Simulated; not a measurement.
# CsSi4Sb2 under compression: one row to predict

The structure comes from a generated guess, relaxed at this level; another structure or a mixture of phases may lie lower.

These are results of DFT PBE, scalar-relativistic, plane waves, PAW, not measurements. Settings of the last relaxation (7-atom cell): 420 eV, 6×6×6 k points, Gaussian smearing of 0.10 eV, no spin polarisation.

```
CELL_PARAMETERS angstrom
0.00000 4.69588 5.55041
3.82097 0.00000 5.55041
3.82097 4.69588 0.00000
ATOMIC_POSITIONS crystal
Cs 0.00000 0.00000 0.00000
Si 0.73206 0.48338 0.51662
Si 0.26794 0.51662 0.48338
Si 0.48338 0.73206 0.26794
Si 0.51662 0.26794 0.73206
Sb 0.75000 0.75000 0.75000
Sb 0.25000 0.25000 0.25000
```

The cell was set to several volumes, with shape and atoms relaxed at each where symmetry leaves them free. Pressure is positive in compression, and energies count from the lowest row. No row has a gap on its mesh.

```
row  V (Å³/atom)  P (GPa)  ΔE (meV/atom)
  1       25.040     6.29           57.1
  2       25.893     4.14           29.5
  3       26.747        ?              ?
  4       27.601     1.14            3.1
  5       28.454     0.03            0.0
  6       29.308    -1.01            2.5
  7       30.162    -1.94           10.4
  8       31.300    -2.93           28.1
```

Question: Find B = −V·ΔP/ΔV from rows 4 and 6 and from rows 1 and 2, and from the two its slope B′ and its value B0 at zero pressure.

Answer: Rows 4 and 6 give −(27.601 + 29.308)/2 × (-1.01 − (1.14))/(29.308 − 27.601) = 35.8 GPa at a mean pressure of 0.06 GPa. Rows 1 and 2 give −(25.040 + 25.893)/2 × (4.14 − (6.29))/(25.893 − 25.040) = 64.2 GPa at a mean pressure of 5.21 GPa. So B′ = (64.2 − 35.8)/(5.21 − (0.06)) = 5.51 and B0 = 35.8 − 5.51 × (0.06) = 35.5 GPa. A third-order Birch–Murnaghan fit to all the energies gives B0 = 36.5 GPa and B′ = 4.0.

Question: Estimate the pressure and energy of row 3.

Answer: From row 5, V0 = 28.454 × (1 + (0.03)/35.5) = 28.478 Å³/atom. Murnaghan's form P = (B0/B′)·[(V0/V)^B′ − 1] gives (35.5/5.51) × [(28.478/26.747)^5.51 − 1] = 2.66 GPa; the computed pressure is 2.44 GPa, so the estimate is off by +0.22 GPa. The work of compression from row 4, with the mean of the two pressures, gives ΔE = 3.1 + (2.66 + 1.14)/2 × (27.601 − 26.747)/160.2 × 1000 = 13.2 meV/atom (1 eV/Å³ = 160.2 GPa); the computed value is 12.4 meV/atom.

Spin–orbit coupling, which can matter for Sb, is left out. The cell is a metal run without spin; a magnetic state may lie lower. All volumes keep the k mesh of the relaxed cell. A later test with randomly moved atoms came back to the same energy, though modes that don't fit the test's cell weren't probed.

Wall times with 7 atoms in the input, where recorded: PBE fixed-volume relaxation (7 runs), 63 s to 1.9 min each; PBE cell relaxation (2 runs), 55 s to 7.7 min each. They ran on one thread of Arm Neoverse V2. Launch command: `dft run input.yaml --threads 1 --pin off --max-ram 2560MiB --backend cpu --events-out ev --progress --plain --runs-dir out`. The times give a sense of scale, and aren't a controlled comparison. The hosts were shared, so the times are rough. The program was a development build.
